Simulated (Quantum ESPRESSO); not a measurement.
# KCl (Sylvite): modes at Γ and the response to a field, part 3 of 4

Which modes does KCl (Sylvite) have at the zone centre?

Quantum ESPRESSO 7.5; DFT LDA, scalar-relativistic, plane waves, PseudoDojo norm-conserving pseudopotentials.

So far. Step 6 (Zone-centre analysis): The rule moves no optical mode by more than 0.1 cm⁻¹. Step 7 (Modes along a direction of q (1 0 0)): The field moves one mode, from 162 to 222 cm⁻¹; the others stay.

## (9) Zone-centre response, volume × 0.94

It starts from a fresh copy of the ground state of step 8.

The input, ph.in:

```
phonons
&inputph
   prefix = 'x'
   outdir = './tmp'
   fildyn = 's.dyn'
   tr2_ph = 1.0d-18
   epsil = .true.
/
0.000000000000 0.000000000000 0.000000000000
```

Started as:

```
$ OMP_NUM_THREADS=1 mpirun -n 4 ph.x -nk 4 -in ph.in > ph.out
```

The program printed:

```text
[banners, grids, parts of the stress and lines that vanish by symmetry left out]
[banner, memory and clock lines left out]
Program PHONON v.7.5

     ./tmp/x.save/

     IMPORTANT: XC functional enforced from input :
     Exchange-correlation= PW
                           (   1   4   0   0   0   0   0)
     Any further DFT definition will be discarded
     Please, verify this is what you really want

     G-vector sticks info

     Reading collected, re-writing distributed wavefunctions in ./tmp/

     Number and degeneracy of irreps per q-point
       N         xq(1)         xq(2)         xq(3)   N irreps
       1   0.000000000   0.000000000   0.000000000       2
        3   3

     Calculation of q =    0.0000000   0.0000000   0.0000000

     phonons

     bravais-lattice index     =            2
     lattice parameter (alat)  =      11.2458  a.u.
     unit-cell volume          =     355.5632 (a.u.)^3
     number of atoms/cell      =            2
     number of atomic types    =            2
     kinetic-energy cut-off    =      79.0000  Ry
     charge density cut-off    =     316.0000  Ry
     convergence threshold     =      1.0E-18
     beta                      =       0.7000
     number of iterations used =            4
     Exchange-correlation= PW
                           (   1   4   0   0   0   0   0)

     celldm(1)=   11.24585  celldm(2)=    0.00000  celldm(3)=    0.00000
     celldm(4)=    0.00000  celldm(5)=    0.00000  celldm(6)=    0.00000

     crystal axes: (cart. coord. in units of alat)
               a(1) = ( -0.5000  0.0000  0.5000 )
               a(2) = (  0.0000  0.5000  0.5000 )
               a(3) = ( -0.5000  0.5000  0.0000 )

     reciprocal axes: (cart. coord. in units 2 pi/alat)
               b(1) = ( -1.0000 -1.0000  1.0000 )
               b(2) = (  1.0000  1.0000  1.0000 )
               b(3) = ( -1.0000  1.0000 -1.0000 )

     Atoms inside the unit cell:

     Cartesian axes

     site n.  atom      mass           positions (alat units)
        1  K      39.0983   tau(    1) = (    0.00000    0.00000    0.00000  )
        2  Cl     35.4500   tau(    2) = (   -0.50000    0.50000    0.50000  )

     Computing dynamical matrix for
                    q = (   0.0000000   0.0000000   0.0000000 )

     49 Sym.Ops. (with q -> -q+G )

     G cutoff = 1012.3062  (  33823 G-vectors)     FFT grid: ( 45, 45, 45)
     number of k points=    29
                       cart. coord. in units 2pi/alat
        k(    1) = (   0.0000000   0.0000000   0.0000000), wk =   0.0039062
        k(    2) = (  -0.1250000   0.1250000  -0.1250000), wk =   0.0312500
        k(    3) = (  -0.2500000   0.2500000  -0.2500000), wk =   0.0312500
        [... further k-points left out ...]

     PseudoPot. # 1 for K  read from file:
     ./pseudo/K.upf
     Pseudo is Norm-conserving + core correction, Zval =  9.0
     Using radial grid of 2170 points,  6 beta functions with:
                l(1) =   0
                l(2) =   0
                l(3) =   1
                l(4) =   1
                l(5) =   2
                l(6) =   2

     PseudoPot. # 2 for Cl read from file:
     ./pseudo/Cl.upf
     Pseudo is Norm-conserving + core correction, Zval =  7.0
     Using radial grid of 1016 points,  6 beta functions with:
                l(1) =   0
                l(2) =   0
                l(3) =   1
                l(4) =   1
                l(5) =   2
                l(6) =   2

     Mode symmetry, O_h (m-3m)  point group:

     Electric field:
     Dielectric constant
     Born effective charges as d Force / d E

     Atomic displacements:
     There are    2 irreducible representations

     Representation     1      3 modes -  To be done

     Representation     2      3 modes -  To be done

     Alpha used in Ewald sum =   2.8000

     Electric Fields Calculation

      iter #   1   av.it.:   6.0
      thresh= 1.000E-02 alpha_mix =  0.700 |ddv_scf|^2 =  4.758E-08

      iter #   2   av.it.:  12.3
      thresh= 2.181E-05 alpha_mix =  0.700 |ddv_scf|^2 =  6.472E-09

      iter #   3   av.it.:  11.7
      thresh= 8.045E-06 alpha_mix =  0.700 |ddv_scf|^2 =  4.790E-11

      iter #   4   av.it.:  11.8
      thresh= 6.921E-07 alpha_mix =  0.700 |ddv_scf|^2 =  5.409E-12

      iter #   5   av.it.:  11.6
      thresh= 2.326E-07 alpha_mix =  0.700 |ddv_scf|^2 =  1.244E-13

      iter #   6   av.it.:  11.6
      thresh= 3.527E-08 alpha_mix =  0.700 |ddv_scf|^2 =  1.221E-16

      iter #   7   av.it.:  11.9
      thresh= 1.105E-09 alpha_mix =  0.700 |ddv_scf|^2 =  1.090E-17

      iter #   8   av.it.:  11.6
      thresh= 3.302E-10 alpha_mix =  0.700 |ddv_scf|^2 =  2.475E-20

     End of electric fields calculation

          Dielectric constant in cartesian axis

          (       2.584929247      -0.000000000       0.000000000 )
          (      -0.000000000       2.584929247      -0.000000000 )
          (       0.000000000      -0.000000000       2.584929247 )

          Effective charges (d Force / dE) in cartesian axis without acoustic sum rule applied (asr)

           atom    1  K     Mean Z*:        1.10168
      Ex  (        1.10168        0.00000        0.00000 )
      Ey  (        0.00000        1.10168       -0.00000 )
      Ez  (        0.00000       -0.00000        1.10168 )
           atom    2  Cl    Mean Z*:       -1.10225
      Ex  (       -1.10225        0.00000        0.00000 )
      Ey  (        0.00000       -1.10225        0.00000 )
      Ez  (        0.00000        0.00000       -1.10225 )

          Effective charges Sum: Mean:       -0.00058
             -0.00058        0.00000        0.00000
              0.00000       -0.00058       -0.00000
              0.00000       -0.00000       -0.00058

          Effective charges (d Force / dE) in cartesian axis with asr applied:
           atom    1  K     Mean Z*:        1.10196
      E*x (        1.10196        0.00000        0.00000 )
      E*y (       -0.00000        1.10196       -0.00000 )
      E*z (        0.00000       -0.00000        1.10196 )
           atom    2  Cl    Mean Z*:       -1.10196
      E*x (       -1.10196       -0.00000       -0.00000 )
      E*y (        0.00000       -1.10196        0.00000 )
      E*z (       -0.00000        0.00000       -1.10196 )

     Representation #   1 modes #   1   2   3

     Self-consistent Calculation

      iter #   1   av.it.:   6.0
      thresh= 1.000E-02 alpha_mix =  0.700 |ddv_scf|^2 =  2.409E-07

      iter #   2   av.it.:  11.9
      thresh= 4.908E-05 alpha_mix =  0.700 |ddv_scf|^2 =  4.051E-08

      iter #   3   av.it.:  11.9
      thresh= 2.013E-05 alpha_mix =  0.700 |ddv_scf|^2 =  3.791E-10

      iter #   4   av.it.:  12.0
      thresh= 1.947E-06 alpha_mix =  0.700 |ddv_scf|^2 =  1.685E-11

      iter #   5   av.it.:  11.9
      thresh= 4.105E-07 alpha_mix =  0.700 |ddv_scf|^2 =  4.227E-13

      iter #   6   av.it.:  11.9
      thresh= 6.501E-08 alpha_mix =  0.700 |ddv_scf|^2 =  1.197E-15

[...]
End of self-consistent calculation

     Convergence has been achieved

     Representation #   2 modes #   4   5   6

     Self-consistent Calculation

[...]
iter #   2   av.it.:  12.1
      thresh= 7.452E-05 alpha_mix =  0.700 |ddv_scf|^2 =  9.475E-08

      iter #   3   av.it.:  12.0
      thresh= 3.078E-05 alpha_mix =  0.700 |ddv_scf|^2 =  9.385E-10

      iter #   4   av.it.:  11.9
      thresh= 3.064E-06 alpha_mix =  0.700 |ddv_scf|^2 =  3.702E-11

      iter #   5   av.it.:  12.0
      thresh= 6.084E-07 alpha_mix =  0.700 |ddv_scf|^2 =  4.291E-13

      iter #   6   av.it.:  12.0
      thresh= 6.551E-08 alpha_mix =  0.700 |ddv_scf|^2 =  9.363E-16

      iter #   7   av.it.:  11.9
      thresh= 3.060E-09 alpha_mix =  0.700 |ddv_scf|^2 =  4.104E-17

      iter #   8   av.it.:  12.1
      thresh= 6.406E-10 alpha_mix =  0.700 |ddv_scf|^2 =  3.567E-20

     End of self-consistent calculation

     Convergence has been achieved

     Number of q in the star =    1
     List of q in the star:
          1   0.000000000   0.000000000   0.000000000

          Dielectric constant in cartesian axis

          (       2.584929247      -0.000000000       0.000000000 )
          (      -0.000000000       2.584929247      -0.000000000 )
          (       0.000000000      -0.000000000       2.584929247 )

          Effective charges (d Force / dE) in cartesian axis without acoustic sum rule applied (asr)

           atom    1  K     Mean Z*:        1.10168
      Ex  (        1.10168        0.00000        0.00000 )
      Ey  (        0.00000        1.10168       -0.00000 )
      Ez  (        0.00000       -0.00000        1.10168 )
           atom    2  Cl    Mean Z*:       -1.10225
      Ex  (       -1.10225        0.00000        0.00000 )
      Ey  (        0.00000       -1.10225        0.00000 )
      Ez  (        0.00000        0.00000       -1.10225 )

          Effective charges Sum: Mean:       -0.00058
             -0.00058        0.00000        0.00000
              0.00000       -0.00058       -0.00000
              0.00000       -0.00000       -0.00058

          Effective charges (d Force / dE) in cartesian axis with asr applied:
           atom    1  K     Mean Z*:        1.10196
      E*x (        1.10196        0.00000        0.00000 )
      E*y (       -0.00000        1.10196       -0.00000 )
      E*z (        0.00000       -0.00000        1.10196 )
           atom    2  Cl    Mean Z*:       -1.10196
      E*x (       -1.10196       -0.00000       -0.00000 )
      E*y (        0.00000       -1.10196        0.00000 )
      E*z (       -0.00000        0.00000       -1.10196 )

     Diagonalizing the dynamical matrix

     q = (    0.000000000   0.000000000   0.000000000 )

 **************************************************************************
     freq (    1) =      -0.032123 [THz] =      -1.071520 [cm-1]
     freq (    2) =      -0.032123 [THz] =      -1.071520 [cm-1]
     freq (    3) =      -0.032123 [THz] =      -1.071520 [cm-1]
     freq (    4) =       5.545270 [THz] =     184.970283 [cm-1]
     freq (    5) =       5.545270 [THz] =     184.970283 [cm-1]
     freq (    6) =       5.545270 [THz] =     184.970283 [cm-1]
 **************************************************************************

     Mode symmetry, O_h (m-3m)  point group:

     freq (   1-   3) =         -1.1  [cm-1]   --> T_1u G_15  G_4- I
     freq (   4-   6) =        185.0  [cm-1]   --> T_1u G_15  G_4- I
```

Wall time 4.8 min (4 MPI ranks of Arm Neoverse N1, shared host).

This step gave:

```
miss of the charge sum rule                                       : 5.70e-4 e
largest acoustic frequency at the zone centre before the sum rule : -1.07 cm⁻¹
highest optical zone-centre mode (no LO-TO term)                  : 185.0 cm⁻¹
lowest optical zone-centre mode                                   : 185.0 cm⁻¹
mean high-frequency dielectric constant                           : 2.585
largest Born charge in size (third of the trace)                  : 1.102 e
```

Born charge (rows field, columns displacement), before the sum rule (e), principal values of the symmetric part by kind of site:

| atom | atoms with these values | low | middle | high | mean |
| --- | --- | --- | --- | --- | --- |
| K1 | 1 | 1.10 | 1.10 | 1.10 | 1.10 |
| Cl2 | 1 | -1.10 | -1.10 | -1.10 | -1.10 |

In full for Cl2:

```
-1.10  0.00  0.00
 0.00 -1.10  0.00
 0.00  0.00 -1.10
```

High-frequency dielectric tensor:

```
2.58 0.00 0.00
0.00 2.58 0.00
0.00 0.00 2.58
```

The highest optical mode without the LO-TO term lies at 185.0 cm⁻¹.

## (10) Self-consistent run for the response, volume × 0.97

The input, scf.in:

```
&control
   calculation = 'scf'
   prefix = 'x'
   outdir = './tmp'
   pseudo_dir = './pseudo'
   tprnfor = .true.
   tstress = .true.
/
&system
   ibrav = 2
   celldm(1) = 11.36423569
   nat = 2
   ntyp = 2
   ecutwfc = 79.0
   occupations = 'fixed'
   nbnd = 10
/
&electrons
   conv_thr = 1.0d-12
   mixing_beta = 0.7
   electron_maxstep = 100
/
ATOMIC_SPECIES
 K      39.0983  K.upf
 Cl     35.4500  Cl.upf
ATOMIC_POSITIONS crystal
 K      0.000000000   0.000000000   0.000000000
 Cl     0.500000000   0.500000000   0.500000000
K_POINTS automatic
 8 8 8 0 0 0
```

Started as:

```
$ OMP_NUM_THREADS=1 mpirun -n 4 pw.x -nk 4 -in scf.in > scf.out
```

The program printed:

```text
[banners, grids, parts of the stress and lines that vanish by symmetry left out]
[banner, memory and clock lines left out]
Program PWSCF v.7.5

[...]
kinetic-energy cutoff     =      79.0000  Ry
     charge density cutoff     =     316.0000  Ry
     scf convergence threshold =      1.0E-12
[...]
Exchange-correlation= SLA  PW   NOGX NOGC
                           (   1   4   0   0   0   0   0)
[...]
48 Sym. Ops., with inversion, found
[...]
number of k points=    29
[...]
End of self-consistent calculation
[...]
highest occupied, lowest unoccupied level (ev):     1.6464    6.8792
!    total energy              =     -92.93294951 Ry
[...]
convergence has been achieved in  10 iterations
[...]
atom    1 type  1   force =     0.00000000    0.00000000    0.00000000
     atom    2 type  2   force =     0.00000000    0.00000000    0.00000000
     Total force =     0.000000     Total SCF correction =     0.000000
[...]
total   stress  (Ry/bohr**3)                   (kbar)     P=        7.97
[...]
XML data file, charge density, pseudopotentials, collected wavefunctions
```

The job ended after 17 s (4 MPI ranks; 68 s of CPU time).

Numbers from this step:

| Property | Result |
| --- | --- |
| volume per atom | 27.19 Å³ |
| pressure | 0.797 GPa |
| gap on the k-mesh | 5.233 eV |

## (11) Zone-centre response, volume × 0.97

It starts from a fresh copy of the ground state of step 10.

ph.in is that of step 9.

Started as:

```
$ OMP_NUM_THREADS=1 mpirun -n 4 ph.x -nk 4 -in ph.in > ph.out
```

The program printed:

```text
[banners, grids, parts of the stress and lines that vanish by symmetry left out]
[banner, memory and clock lines left out]
Program PHONON v.7.5

[...]
Exchange-correlation= PW
                           (   1   4   0   0   0   0   0)
[...]
kinetic-energy cut-off    =      79.0000  Ry
     charge density cut-off    =     316.0000  Ry
     convergence threshold     =      1.0E-18
[...]
Exchange-correlation= PW
                           (   1   4   0   0   0   0   0)
[...]
q = (   0.0000000   0.0000000   0.0000000 )
     49 Sym.Ops. (with q -> -q+G )
     G cutoff = 1033.7316  (  34717 G-vectors)     FFT grid: ( 45, 45, 45)
     number of k points=    29
[...]
Mode symmetry, O_h (m-3m)  point group:
[...]
Dielectric constant
[...]
End of electric fields calculation
          Dielectric constant in cartesian axis
          (       2.547035820       0.000000000      -0.000000000 )
[...]
Ey  (        0.00000        1.10561       -0.00000 )
      Ez  (        0.00000       -0.00000        1.10561 )
           atom    2  Cl    Mean Z*:       -1.10618
      Ex  (       -1.10618       -0.00000        0.00000 )
      Ey  (        0.00000       -1.10618        0.00000 )
      Ez  (       -0.00000       -0.00000       -1.10618 )
          Effective charges Sum: Mean:       -0.00057
[...]
Effective charges (d Force / dE) in cartesian axis with asr applied:
           atom    1  K     Mean Z*:        1.10589
[...]
atom    2  Cl    Mean Z*:       -1.10589
[...]
q = (    0.000000000   0.000000000   0.000000000 )
[...]
freq (    1) =      -0.030875 [THz] =      -1.029872 [cm-1]
     freq (    2) =      -0.030875 [THz] =      -1.029872 [cm-1]
     freq (    3) =      -0.030875 [THz] =      -1.029872 [cm-1]
     freq (    4) =       5.185142 [THz] =     172.957723 [cm-1]
     freq (    5) =       5.185142 [THz] =     172.957723 [cm-1]
     freq (    6) =       5.185142 [THz] =     172.957723 [cm-1]
[...]
Mode symmetry, O_h (m-3m)  point group:
     freq (   1-   3) =         -1.0  [cm-1]   --> T_1u G_15  G_4- I
     freq (   4-   6) =        173.0  [cm-1]   --> T_1u G_15  G_4- I
```

The job ended after 5 min (4 MPI ranks; 20 min of CPU time).

Numbers from this step:

- largest acoustic frequency at the zone centre before the sum rule: -1.03 cm⁻¹
- highest optical zone-centre mode (no LO-TO term): 173.0 cm⁻¹
- lowest optical zone-centre mode: 173.0 cm⁻¹
- mean high-frequency dielectric constant: 2.547
- largest Born charge in size (third of the trace): 1.106 e

Born charge (rows field, columns displacement), before the sum rule (e), principal values of the symmetric part by kind of site:

| atom | atoms with these values | low | middle | high | mean |
| --- | --- | --- | --- | --- | --- |
| K1 | 1 | 1.11 | 1.11 | 1.11 | 1.11 |
| Cl2 | 1 | -1.11 | -1.11 | -1.11 | -1.11 |

In full for Cl2:

```
-1.11  0.00  0.00
 0.00 -1.11  0.00
 0.00  0.00 -1.11
```

The highest optical mode without the LO-TO term lies at 173.0 cm⁻¹, -12.0 from the run before.

## (12) Ground state, volume × 1.03

Edit scf.in of step 10 so:

```diff
@@ -10,3 +10,3 @@
    ibrav = 2
-   celldm(1) = 11.36423569
+   celldm(1) = 11.59387808
    nat = 2
```

Started as:

```
$ OMP_NUM_THREADS=1 mpirun -n 4 pw.x -nk 4 -in scf.in > scf.out
```

The program printed:

```text
[banners, grids, parts of the stress and lines that vanish by symmetry left out]
[banner, memory and clock lines left out]
Program PWSCF v.7.5

[...]
kinetic-energy cutoff     =      79.0000  Ry
     charge density cutoff     =     316.0000  Ry
     scf convergence threshold =      1.0E-12
[...]
Exchange-correlation= SLA  PW   NOGX NOGC
                           (   1   4   0   0   0   0   0)
[...]
48 Sym. Ops., with inversion, found
[...]
number of k points=    29
[...]
End of self-consistent calculation
[...]
highest occupied, lowest unoccupied level (ev):     1.1792    6.1860
!    total energy              =     -92.93298351 Ry
[...]
convergence has been achieved in  10 iterations
[...]
atom    1 type  1   force =     0.00000000    0.00000000    0.00000000
     atom    2 type  2   force =     0.00000000   -0.00000000    0.00000000
     Total force =     0.000000     Total SCF correction =     0.000000
[...]
total   stress  (Ry/bohr**3)                   (kbar)     P=       -6.68
[...]
XML data file, charge density, pseudopotentials, collected wavefunctions
```

The job ended after 15 s (4 MPI ranks; 60 s of CPU time).

Numbers from this step:

- volume per atom: 28.87 Å³
- pressure: -0.6680 GPa
- gap on the k-mesh: 5.007 eV

## (13) Linear response at Γ, volume × 1.03

It starts from a fresh copy of the ground state of step 12.

ph.in is that of step 11.

Started as:

```
$ OMP_NUM_THREADS=1 mpirun -n 4 ph.x -nk 4 -in ph.in > ph.out
```

The program printed:

```text
[banners, grids, parts of the stress and lines that vanish by symmetry left out]
[banner, memory and clock lines left out]
Program PHONON v.7.5

[...]
Exchange-correlation= PW
                           (   1   4   0   0   0   0   0)
[...]
kinetic-energy cut-off    =      79.0000  Ry
     charge density cut-off    =     316.0000  Ry
     convergence threshold     =      1.0E-18
[...]
Exchange-correlation= PW
                           (   1   4   0   0   0   0   0)
[...]
q = (   0.0000000   0.0000000   0.0000000 )
     49 Sym.Ops. (with q -> -q+G )
     G cutoff = 1075.9319  (  36853 G-vectors)     FFT grid: ( 48, 48, 48)
     number of k points=    29
[...]
Mode symmetry, O_h (m-3m)  point group:
[...]
Dielectric constant
[...]
End of electric fields calculation
          Dielectric constant in cartesian axis
          (       2.478389670      -0.000000000      -0.000000000 )
[...]
Ey  (        0.00000        1.11329       -0.00000 )
      Ez  (       -0.00000       -0.00000        1.11329 )
           atom    2  Cl    Mean Z*:       -1.11385
      Ex  (       -1.11385       -0.00000        0.00000 )
      Ey  (       -0.00000       -1.11385       -0.00000 )
      Ez  (        0.00000       -0.00000       -1.11385 )
          Effective charges Sum: Mean:       -0.00056
[...]
Effective charges (d Force / dE) in cartesian axis with asr applied:
           atom    1  K     Mean Z*:        1.11357
[...]
atom    2  Cl    Mean Z*:       -1.11357
[...]
q = (    0.000000000   0.000000000   0.000000000 )
[...]
freq (    1) =      -0.031271 [THz] =      -1.043093 [cm-1]
     freq (    2) =      -0.031271 [THz] =      -1.043093 [cm-1]
     freq (    3) =      -0.031271 [THz] =      -1.043093 [cm-1]
     freq (    4) =       4.515715 [THz] =     150.628044 [cm-1]
     freq (    5) =       4.515715 [THz] =     150.628044 [cm-1]
     freq (    6) =       4.515715 [THz] =     150.628044 [cm-1]
[...]
Mode symmetry, O_h (m-3m)  point group:
     freq (   1-   3) =         -1.0  [cm-1]   --> T_1u G_15  G_4- I
     freq (   4-   6) =        150.6  [cm-1]   --> T_1u G_15  G_4- I
```

The job ended after 4.2 min (4 MPI ranks).

This step gave:

```
miss of the charge sum rule                                       : 5.60e-4 e
largest acoustic frequency at the zone centre before the sum rule : -1.04 cm⁻¹
highest optical zone-centre mode (no LO-TO term)                  : 150.6 cm⁻¹
lowest optical zone-centre mode                                   : 150.6 cm⁻¹
mean high-frequency dielectric constant                           : 2.478
largest Born charge in size (third of the trace)                  : 1.114 e
```

Born charge (rows field, columns displacement), before the sum rule (e), principal values of the symmetric part by kind of site:

| atom | atoms with these values | low | middle | high | mean |
| --- | --- | --- | --- | --- | --- |
| K1 | 1 | 1.11 | 1.11 | 1.11 | 1.11 |
| Cl2 | 1 | -1.11 | -1.11 | -1.11 | -1.11 |

In full for K1:

```
1.11 0.00 0.00
0.00 1.11 0.00
0.00 0.00 1.11
```

The highest optical mode without the LO-TO term lies at 150.6 cm⁻¹, -22.3 from the run before.

(Part 3 of 4 ends here.)

[Host names and launcher messages were left out of these logs when they were recorded.]

[Logs are printed without paths, hosts, clocks, repeated set-up lines and the standing remarks that a program may print on its own settings, such as how far it seeks lower states.]

[Hosts, paths, dates, database ids (printed as entryN), source tags and the programs' standing remarks are cut or masked in the printed files.]
